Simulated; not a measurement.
# MnS: reading a single point

```xyz
2
Lattice="0.0000 2.8404 2.8404 2.8404 0.0000 2.8404 2.8404 2.8404 0.0000" Properties=species:S:1:pos:R:3 pbc="T T T"
Mn    0.0000    0.0000    0.0000
S     1.4202    1.4202    1.4202
```

Single point with PBE, with U_eff = 6.09 eV on Mn d (all-electron-ortho-atomic projectors), collinear spin. Cutoff 420 eV, PAW datasets, 7×7×7 Γ-centred k mesh, fermi-dirac filling (width 0.1 eV).

Magnetic state (reached from a saved solution, and it need not be the lowest): Mn1 up.

(1) Which element gives electrons and which takes them?

(2) What does the stress say?

(3) Describe some of the short contacts.

(4) How large are the moments?

(5) Metal or insulator? Give the gap.

Origin: a known structure type with other elements, at an estimated volume, so it need not be a known compound.

Answers

(1) Bader charges in e: Mn +1.25, S -1.25. In the mean Mn gives up most and S takes most.

(2) The pressure is 3.5 GPa (compression positive), so with the atoms held at these fractions the cell would first expand.

(3) Mn–S at 2.46 Å: least valence density 0.39 e/Å³ and ELF 0.23 there. These are pseudo-fields; inside the PAW spheres they differ from the all-electron ones.

(4) Mn1 +4.78 μB of spin moment in Bader basins; net size 5.00 μB a cell.

(5) The gap is 1.39 eV, direct at the points sampled.

The run behind this (2 atoms in its input) took 26 s on one thread (processor not recorded). The program was a development build.
